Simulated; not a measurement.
# A trial form of CuMo₇

Theory: DFT PBE, scalar-relativistic, plane waves, PAW. Cutoff 420 eV, Gaussian smearing, Γ-centred meshes. Cell and atoms relax first on a coarse mesh, the cell is then made exact in the group found at 0.06 to 0.08 Å, and last on a converged mesh; the steps can't lower the symmetry of their start. No spin polarisation.

This trial cell of CuMo₇ was written down by chemical analogy (Im-3m, No. 229). Its size is a guess.

```cif
data_structure
_symmetry_space_group_name_H-M 'Im-3m'
_symmetry_Int_Tables_number 229
_cell_length_a 6.3200
_cell_length_b 6.3200
_cell_length_c 6.3200
_cell_angle_alpha 90.000
_cell_angle_beta 90.000
_cell_angle_gamma 90.000
_cell_volume 252.44
loop_
_atom_site_label
_atom_site_type_symbol
_atom_site_symmetry_multiplicity
_atom_site_Wyckoff_symbol
_atom_site_fract_x
_atom_site_fract_y
_atom_site_fract_z
_atom_site_occupancy
Cu1 Cu 2 a 0.00000 0.00000 0.00000 1
Mo1 Mo 6 b 0.50000 0.00000 0.00000 1
Mo2 Mo 8 c 0.25000 0.25000 0.25000 1
```

Energies over the elements count from the elements' standard structures at the same level, with no fitted energy shifts.

Problem. Describe the relaxed structure.

Solution. The symmetry stays Im-3m (No. 229). The volume per atom shrinks by 2.4 %, from 15.8 to 15.4 Å³. The shortest distance goes from 2.74 Å (Cu–Mo and Mo–Mo) to 2.71 Å (Cu–Mo and Mo–Mo). Conventional cell: a = 6.269 Å. Around Cu lie 8 Mo at 2.71 Å and 6 Mo at 3.13 Å; around Mo on a site of symmetry 4/mmm lie 8 Mo at 2.71 Å, 2 Cu at 3.13 Å and 4 Mo at 3.13 Å; around Mo on a site of symmetry -3m lie 2 Cu at 2.71 Å, 6 Mo at 2.71 Å and 6 Mo at 3.13 Å.

```cif
data_structure
_symmetry_space_group_name_H-M 'P 1'
_symmetry_Int_Tables_number 1
_cell_length_a 5.4292
_cell_length_b 5.4292
_cell_length_c 5.4292
_cell_angle_alpha 109.471
_cell_angle_beta 109.471
_cell_angle_gamma 109.471
_cell_volume 123.20
loop_
_atom_site_label
_atom_site_type_symbol
_atom_site_fract_x
_atom_site_fract_y
_atom_site_fract_z
_atom_site_occupancy
Cu1 Cu 0.00000 0.00000 0.00000 1
Mo1 Mo 0.00000 0.50000 0.50000 1
Mo2 Mo 0.50000 0.50000 0.50000 1
Mo3 Mo 0.50000 0.50000 0.00000 1
Mo4 Mo 0.50000 0.00000 0.00000 1
Mo5 Mo 0.00000 0.50000 0.00000 1
Mo6 Mo 0.50000 0.00000 0.50000 1
Mo7 Mo 0.00000 0.00000 0.50000 1
```

Problem. Give its energy and gap.

Solution. The formation energy is +0.16 eV/atom and the gap on the 8×8×8 mesh of the 8-atom cell is 0 eV (a metal).

A positive value: parting into the elements would lower its energy.

The last run used Gaussian smearing of 0.10 eV. Symmetry constrained the relaxation, so the result can be a saddle point. Another cell of the same search, in Cmmm, lies 82 meV/atom lower, so this cell isn't the stable form at this level.

Wall-clock times with 8 atoms in the input, where recorded: PBE single point, 22 s; PBE cell relaxation (3 runs), 24 s to 3.2 min each. They ran on one thread of Intel Xeon at 2.7 GHz. Launch command: `dft run input.yaml --threads 1 --pin off --max-ram 2560MiB --backend cpu --events-out ev --progress --plain --runs-dir out`. The times give a sense of scale, and aren't a controlled comparison. The hosts were shared with other jobs. The program was a development build.
